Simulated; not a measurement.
The cell is SrFBr as a Janus 2H monolayer; cell and atoms were relaxed with r2SCAN. The sheet's in-plane cell has a = 3.962 Å, b = 3.962 Å (γ = 120.0°), and its outermost atoms lie 3.03 Å apart along the normal. Around Sr lie 3 F at 2.52 Å and 3 Br at 3.02 Å; around F lie 3 Sr at 2.52 Å and 1 Br at 3.03 Å; around Br lie 3 Sr at 3.02 Å and 1 F at 3.03 Å.

```
Sr F Br
1.0
     3.96227    0.00000    0.00000
    -1.98113    3.43142    0.00000
     0.00000    0.00000   30.72112
Sr F Br
1 1 1
Direct
  0.33333 0.66667 0.30287
  0.66667 0.33333 0.33738
  0.66667 0.33333 0.23862
```
Two periodic directions, a and b.

3 runs of the program on this cell differ in the functional (and in the settings that go with it). Levels are in eV from each run's valence top; v1 is the last filled band, c1 the first empty one.

Run A, mean stress +1.9 N/m (compression positive):
```tsv
point	v2	v1	c1	c2
Γ	0.00	0.00	8.87	9.55
M	-0.97	-0.54	11.77	12.01
K	-1.57	-0.93	11.95	13.01
```

Run B, mean stress -1.8 N/m (compression positive):
```tsv
point	v2	v1	c1	c2
Γ	0.00	0.00	3.37	5.08
M	-0.60	-0.39	4.00	5.78
K	-1.17	-0.59	4.20	6.34
```

Run C, mean stress +0.1 N/m (compression positive):
```tsv
point	v2	v1	c1	c2
Γ	0.00	0.00	5.31	6.55
M	-0.71	-0.43	6.12	7.85
K	-1.26	-0.69	6.36	8.43
```

Problem. Match the runs to LDA, PBE0, Hartree-Fock.

Solution. A is Hartree-Fock, B is LDA, C is PBE0. In order of the gap: LDA 3.37, PBE0 5.31, Hartree-Fock 8.87 eV.

No spin polarisation. The prototype was imposed, so other structures may be more stable.

The runs are scalar-relativistic, without spin-orbit coupling.

The stress of a hybrid is loosely converged in these runs.

The meshes of the hybrids are coarse, so their gaps aren't converged to the digits shown.

Run times: 6 timed runs behind this (inputs of 3 atoms) needed 5.6 s to 3.4 min of wall time each (median 31 s), on 4 threads of Arm Neoverse V2. For example: LDA single point, 5.6 s; PBE band structure, 7.4 s; r2SCAN relaxation, 24 s; PBE relaxation, 39 s; PBE0 single point, 2.6 min. Launch command: `dft run input.yaml --threads 4 --pin off --max-ram 5529MiB --backend cpu --events-out ev --progress --plain --runs-dir out`. Each time covers all that its run computed. The hosts were shared with other jobs. The program was a development build.
